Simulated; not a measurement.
# Energy, volume and coordination in SiSn₂

All numbers below come from DFT PBE, scalar-relativistic, plane waves, PAW. All cells share a 420 eV cutoff and Γ-centred k meshes spaced about 0.3 Å⁻¹ or finer (0.25 for metals, 2π included). No spin polarisation.

All energies are static (0 K, no zero-point motion). Rows are sorted by volume; energies count from the lowest form computed. Coordination counts Si atoms around Sn (those within 1.25 times the shortest such distance or 1.15 times the sum of covalent radii; a plus sign parts nearer from farther groups; the shortest distance is added where it exceeds 1.18 times the sum of covalent radii; a slash parts the counts of unlike sites).

```tsv
row	form	source	atoms	coordination	V (Å³/atom)	gap on mesh (eV)	ΔE (meV/atom)
1	R-3m	invented	3	Sn 1+3	24.1	0	?
2	Pnnm	invented	6	Sn 3	25.1	0	155
3	cadmium chloride type, R-3m	invented	3	Sn 3	25.4	0	129
4	Imma	invented	6	Sn 1	30.4	0	15
5	P-3m1	invented	6	Sn 3/3+3 from 4.5 Å	30.7	0	0
6	P-3m1	invented	12	Sn 0/1/3 from 7.1 Å/3+3 from 4.5 Å	30.9	0	77
```

The cell of row 1:

```yaml
crystal:
  lattice:
    - [2.68780, 1.55180, 2.89026]
    - [-2.68780, 1.55180, 2.89026]
    - [0.00000, -3.10361, 2.89026]
  atoms:
    - { symbol: Si, position: [0.00000, 0.00000, 0.00000] }
    - { symbol: Sn, position: [0.31702, 0.31702, 0.31702] }
    - { symbol: Sn, position: [0.68298, 0.68298, 0.68298] }
```

Question: Estimate the missing energy, and say where the row ranks.

Answer: 156 meV/atom, which puts it level, within the accuracy, with row 2, the highest in the table. Counting Si atoms around Sn, row 1 has Sn 1+3 and the lowest form (row 5) has Sn 3/3+3 from 4.5 Å.

An observed structure of this formula, if there is one, may be missing.

The k mesh leaves some 4 meV/atom of noise in the energy of each metallic cell. The zero gap of P-3m1 at 30.7 Å³/atom, Imma, P-3m1 at 30.9 Å³/atom may come from the functional, which often closes small gaps, or the cell may be a true semimetal. Cells relaxed within their symmetry can be saddle points. Some types were kept out of the candidates beforehand, so the set may lack a known form.

The forms fall into two groups: the three compact cells lie at least 129 meV/atom above the lowest form, the three open ones at most 77. Volume doesn't order the energies within the open group, where row 5 lies below both the slightly denser row 4 and the slightly more open row 6. In the compact group the roomiest cell, row 3, is the lowest, and rows 1 and 2 are level within the accuracy.

The split probably reflects the four valence electrons of both elements, which favour directional sp³ bonds and open networks. Row 1 is instead a slightly buckled simple hexagonal packing, a motif known from compressed silicon and some tin alloys, where closer packing is bought with longer, more metallic contacts. Pressure should therefore favour the compact group. The number of Si neighbours around Sn is a poor guide to energy here, because it leaves out the Si–Si and Sn–Sn bonds that also hold these cells together.

Silicon and tin are nearly immiscible as bulk solids, so even the lowest form may well separate into the elements, a comparison these relative energies don't make.

Wall times, where recorded: PBE cell relaxation (12 runs, 3 to 12 atoms), 12 s to 5.1 min each on one thread; PBE phonon run, 9.5 min on 3 threads. They ran on Intel Xeon Platinum 8488C (Sapphire Rapids). Launch command of the longest: `dft run input.yaml --threads 3 --pin off --max-ram 7680MiB --backend cpu --events-out ev --progress --plain --runs-dir out`. Each time covers all that its run computed. The hosts were shared, so the times are rough. The program was a development build.
